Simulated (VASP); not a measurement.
Write the native input for VASP 6.6.1 that does the following.

* Task: relaxation of cell and atoms
* Functional: PBE
* Potentials or basis: VASP PAW PBE potentials, release 64 (Cd, O)
* Cutoff: 520 eV
* k mesh: 10 × 10 × 10
* Occupations: gaussian, width 0.1 eV
* Spin: no spin polarisation
* Target pressure: 18 GPa
* Further INCAR settings: ALGO = Fast; EDIFF = 1e-07; IBRION = 2; EDIFFG = -0.002; NSW = 80; ISIF = 3
* Target pressure: 18 GPa

The structure of CdO lies in POSCAR:

```
CdO                                     
1.0
    2.7427845426      0.0000000000      0.0000000000
   -0.0000000000      2.7427845426     -0.0000000000
    0.0000000000      0.0000000000      2.7427845426
  Cd              O             
     1     1
Direct
     0.0000000000000000    0.0000000000000000    0.0000000000000000
     0.5000000000000000    0.5000000000000000    0.5000000000000000
```

The cell was built by a generator and needn't be a form met in nature.

The input as run:

INCAR

```
SYSTEM = CdO
ALGO = Fast
EDIFF = 1E-7
EDIFFG = -0.002
ENCUT = 520
GGA = PE
IBRION = 2
ISIF = 3
ISMEAR = 0
LASPH = .True.
LCHARG = .False.
LREAL = .False.
LWAVE = .False.
NELM = 80
NSW = 80
PREC = Accurate
PSTRESS = 180.0
SIGMA = 0.1
```

KPOINTS

```
k-points
0
Gamma
  10 10 10
  0 0 0
```

Potentials or basis: VASP PAW PBE potentials, release 64 (Cd, O).

Command:

```bash
$ cat potpaw_PBE.64/Cd/POTCAR potpaw_PBE.64/O/POTCAR > POTCAR
$ mpirun -np 1 vasp_std > vasp.out
```

Results of the run:

```yaml
Relaxed_volume: 11.41 Å³/atom
Relaxed_cell: a = 2.837 Å, b = 2.837 Å, c = 2.837 Å, α = 90.00°, β = 90.00°, γ = 90.00°
Space_group_after_relaxing_to_0.05_Å: Pm-3m (No. 221)
Energy_change_on_relaxing_the_enthalpy_is_what_falls: -207.3 meV/atom
Ionic_steps: 17
Pressure_after_relaxing: 18.0 GPa
Band_gap_on_the_k_mesh: none (metal or under the smearing width)
```

Caveat: the cell is relaxed towards a set pressure, so the enthalpy falls and the energy may rise.

Run time: 48 s on 1 thread of Intel(R) Xeon(R) Platinum 8488C (Sapphire Rapids), on a shared host, peak memory 0.14 GiB.
